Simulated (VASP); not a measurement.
PtS:

```
Pt S
1.0
     0.00000    2.89541    2.89541
     2.89541    0.00000    2.89541
     2.89541    2.89541    0.00000
Pt S
1 1
Direct
  0.00000 0.00000 0.00000
  0.25000 0.25000 0.25000
```

The cell comes from a database or a generator and needn't be the stable form of this composition.

Base run:

```yaml
Program: VASP 6.6.1
Functional: LDA
Potentials_or_basis: VASP PAW LDA potentials, release 64 (Pt, S)
Cutoff: 520 eV
k_mesh: 6 × 6 × 6
Occupations: gaussian, width 0.05 eV
Spin: collinear spin, ferromagnetic start
Starting_moments: "[0.5, 0.0] μB"
```

Its results: pressure -19.4 GPa.

The run is repeated on the same cell with these changes: further incar settings from ALGO = Fast; EDIFF = 1e-06; NBANDS = 19 to ALGO = Normal; EDIFF = 1e-06; fixed moment from none to 1 μB. What comes out?

Pressure -18.3 GPa; site moments Pt +0.59; S +0.22 μB.

Caveats: so large a pressure means that the cell lies far from this level's equilibrium, or that cutoff or potentials fall short (some runs); the total moment is fixed, so each spin has its own Fermi level (some runs).

Of two timed runs behind this (LDA single point; inputs of 2 atoms), the shorter took 9.7 s of wall time and the longer 14 s, on one MPI rank of AMD EPYC 9R45 (Zen 5). Launch command: `mpirun -np 1 vasp_std > vasp.out`. The hosts were shared, so the times are rough.
